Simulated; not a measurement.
A relaxed cell of Sn2GeO3 is given with its symmetry left out. The cell was found from a structure generator's guess, not taken from experiment.

The calculation used DFT PBE, scalar-relativistic, plane waves, PAW. Cutoff 420 eV, Γ-centred mesh, Gaussian smearing, no spin polarisation.

```
Sn Ge O
1.0
     3.53242    0.00000    0.00000
     0.00000   14.87057    0.00000
     0.00000    0.00000    4.13422
Sn Ge O
4 2 6
Direct
  0.00000 0.92153 0.47703
  0.00000 0.59371 0.51836
  0.50000 0.07847 0.97703
  0.50000 0.40630 0.01835
  0.00000 0.26082 0.55823
  0.50000 0.73918 0.05823
  0.00000 0.32125 0.97288
  0.00000 0.99002 0.97822
  0.00000 0.66565 0.99527
  0.50000 0.33435 0.49527
  0.50000 0.00998 0.47822
  0.50000 0.67875 0.47288
```

The zero of energy is the elements' standard structures at the same level (O₂ as a molecule); no fitted shifts are applied. The references include grey tin.

Task: What space group does it have?

Result: Pmn2_1 (No. 31). Conventional cell: a = 3.532 Å, b = 14.871 Å, c = 4.134 Å. Sn on its first site has 4 O at 2.20–2.31 Å; Sn on its second site has 3 O at 2.18–2.24 Å and 1 O at 2.41 Å; Ge is surrounded by 1 O at 1.94 Å and 2 O at 2.09 Å; O on its first site is surrounded by 1 Ge at 1.94 Å and 2 Sn at 2.18 Å; 2 more sites not described.

Task: How far does it lie from the elements in energy?

Result: −1.181 eV/atom. It lies below the elements, which doesn't yet make it stable against other compounds or structures.

Task: Is it a metal?

Result: No, the gap on the 8×2×8 mesh is 0.96 eV.

The last run used an 8×2×8 mesh (in the run's order of axes) for its 12-atom cell and Gaussian smearing of 0.02 eV. Weakly bound directions are ill-defined at this level, which has no dispersion term. Kohn–Sham gaps at this level usually fall short of measured ones. A structure relaxed within its symmetry needn't be a true minimum.

Wall times with 12 atoms in the input, where recorded: PBE single point, 11 s; PBE cell relaxation, 44 s. They ran on 4 threads of Intel Xeon Platinum 8175M (Skylake/Cascade Lake). Launch command: `dft run input.yaml --threads 4 --pin off --max-ram 8192MiB --backend cpu --events-out ev --progress --plain --runs-dir out`. Each time covers all that its run computed. The hosts were shared with other jobs. The program was a development build.
